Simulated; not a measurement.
# Te₄Mo₃ — ⁹⁷Mo nuclear quadrupole resonance

Cell: a measured structure from the Crystallography Open Database (COD), its atoms then relaxed with PBE in this cell.

Space group R-3:H (No. 148); a = 10.1790, c = 11.6740 Å, γ = 120.00°.

```csv
site,Wyckoff,site symmetry,x,y,z
Te1,6c,3.,0.0000,0.0000,0.2928
Te3,18f,1,0.2954,0.3331,0.5806
Mo,18f,1,0.5243,0.3514,0.4319
```

One atom of each set is listed; the run and its k-mesh use a cell of 14 atoms with edges of 7.05, 7.05, 7.05 Å.

All values are calculated (DFT, r2SCAN, plane waves and PAW, scalar-relativistic, 500 eV cutoff, Γ-centred 5×5×5 k-points, Fermi–Dirac smearing 0.05 eV), not measured.

⁹⁷Mo: I = 5/2, Q = 255.0 mb (year-2017 value). Static lattice, zero field.

Q: The simulated lines lie at 3.62, 6.49 MHz. What are |C_Q|, η and |V_zz| at Mo?

A: For I = 5/2 and η = 0 the lines are 3|C_Q|/20 and twice that; η pulls their ratio below 2. Here |C_Q| = 22.0 MHz, η = 0.30 and |V_zz| = 3.57 × 10²¹ V/m². The calculation gives V_zz positive; the lines don't show the sign. The site has 4 Mo at 2.68–2.77 Å, 5 Te at 2.73–2.84 Å.

The largest force is 0.3 eV/Å, so the atoms aren't at the calculated equilibrium and relaxing them would move these values. The run finds no gap above 0.1 eV (a metal, or nearly one), so the gradients can move by 10 % or more with the k-mesh. Without spin–orbit coupling the gradients at and beside Te can be off by some per cent, at some sites by more.

Hardware: 4 threads of Intel Xeon 6975P-C (Granite Rapids) (x86_64; 16 cores open to the job, memory cap 8.0 GiB, no GPU), a shared host with a load of 0.1 a core. Wall time 21 s, CPU time 81 s, peak memory 2.5 GiB.
